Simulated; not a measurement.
# ScAlN2: a single-point run

Aim: a sound single-point run of ScAlN2. The structure is shown as the input types it. The cell is built on a prototype (ordering on rocksalt) and needn't be the phase found in nature.

Program: an electronic-structure code. Level of theory: density functional or hybrid calculation with the settings of its input, plane waves (as first typed). These are calculated values, not measurements.

4 further runs of the same task are left out: 2 for a known fault of the program, 2 that didn't finish.

### Step 1. The system as given

The structure is trigonal, space group R-3m (No. 166). The conventional cell has a = 3.037 Å, b = 3.037 Å, c = 14.746 Å, α = 90.00°, β = 90.00°, γ = 120.00°. Sc (site symmetry -3m) is surrounded by 6 N at 2.20 Å. Al (site symmetry -3m) is surrounded by 6 N at 2.09 Å. N (site symmetry 3m) is surrounded by 3 Al at 2.09 Å and 3 Sc at 2.20 Å.

Coordinates:

```cif
data_structure
_symmetry_space_group_name_H-M 'P 1'
_symmetry_Int_Tables_number 1
_cell_length_a 5.2187
_cell_length_b 5.2187
_cell_length_c 5.2187
_cell_angle_alpha 33.831
_cell_angle_beta 33.831
_cell_angle_gamma 33.831
_cell_volume 39.26
loop_
_atom_site_label
_atom_site_type_symbol
_atom_site_fract_x
_atom_site_fract_y
_atom_site_fract_z
_atom_site_occupancy
Sc1 Sc 0.00000 0.00000 0.00000 1
Al1 Al 0.50000 0.50000 0.50000 1
N1 N 0.24331 0.24331 0.24331 1
N2 N 0.75669 0.75669 0.75669 1
```

### Step 2. Input and run

input.yaml

```yaml
crystal:
  lattice:
    - [1.5184655389, 0.8766864876, 4.9153867985]
    - [-1.5184655389, 0.8766864876, 4.9153867985]
    - [0.0, -1.7533729753, 4.9153867985]
  atoms:
    - { symbol: Sc, position: [1.0, 0.0, 0.0] }
    - { symbol: Al, position: [0.5, 0.5, 0.5] }
    - { symbol: "N", position: [0.2433103314, 0.2433103314, 0.2433103314] }
    - { symbol: "N", position: [0.7566896686, 0.7566896686, 0.7566896686] }
kpoints:
  mp_grid: { grid: [6, 6, 6] }
hamiltonian:
  xc: r2scan
scf:
  occupations: { method: fixed }
  n_extra_bands: 5
  convergence: { dr2_threshold: 1.0e-20 }
  max_iter: 50
output:
  forces: true
  stress: true
  eigenvalues: true
```

The run is started by

```bash
dft run input.yaml --threads 4 --pin off --max-ram 3686MiB --backend cpu --events-out ev --progress --plain --runs-dir out
```

**Question.** How will this run end, and is anything wrong with its input?

The run converged and reported no error. That alone doesn't make the input a sound one.

The suspect setting: scf.convergence.dr2_threshold is 1.0e-20. The risk: threshold needlessly tight. Once met, so tight a threshold does no harm; it costs cycles.

Run again and compare: delete scf.convergence.dr2_threshold (the default then holds).

Time and hardware: of two timed runs behind this (inputs of 4 atoms), the shorter took 1.7 s of wall time and the longer 1.8 s, on 4 threads (processor not recorded). Among them: r2SCAN single point, 1.7 s. The program was a development build.
